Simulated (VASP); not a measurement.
System: Fe2O, 3 atoms in the cell.

Level of theory: PBE+U, plane waves, standard recommended PAW potentials in VASP.

Cutoff 520 eV; potentials O Fe_pv; PREC = Accurate; k-mesh 3×3×3 Γ-centred; Fermi–Dirac smearing of 0.15 eV; starting moments Fe2 2.9, Fe3 -2.9 μB; U(eff) = 4 eV on Fe d (Dudarev, sphere projectors).

```
O Fe
1.0
     2.62778   -0.02655   -0.02192
    -1.33688    2.31821   -0.03890
    -0.03579   -0.09402    4.29169
O Fe
1 2
Direct
  0.47113 0.62862 0.88221
  0.76196 0.25529 0.14928
  0.08931 0.97790 0.65507
```

Is the cell under compression or tension, and by how much?

The pressure is 99.79 GPa, so at these settings the cell is compressed and would expand.

Which atom feels the largest force? Give all forces.

Fe3, 8.454 eV/Å.

| atom | Fx (eV/Å) | Fy (eV/Å) | Fz (eV/Å) | moment (μB) |
| --- | --- | --- | --- | --- |
| O1 | -2.318 | -1.113 | 2.412 | -0.02 |
| Fe2 | 0.053 | 1.375 | 5.729 | 3.16 |
| Fe3 | 2.265 | -0.262 | -8.141 | -3.08 |
Site moments are counted near each atom and needn't add up to the net moment.

What net moment does the cell keep?

0.00 μB per cell.

VASP prints the stress at a fixed plane-wave basis, so it holds the Pulay stress of this cutoff.

The k-mesh is coarse, so these values belong to this mesh and can lie far from the converged ones. The cell is a model and need not be the structure known for this compound. With open shells the self-consistent state may not be the lowest one.

The VASP run behind this (3 atoms in its input) took 4.5 min of wall time on one MPI rank (processor not recorded). Launch command: `vasp_std`. The host was shared with other jobs, which can slow a run.
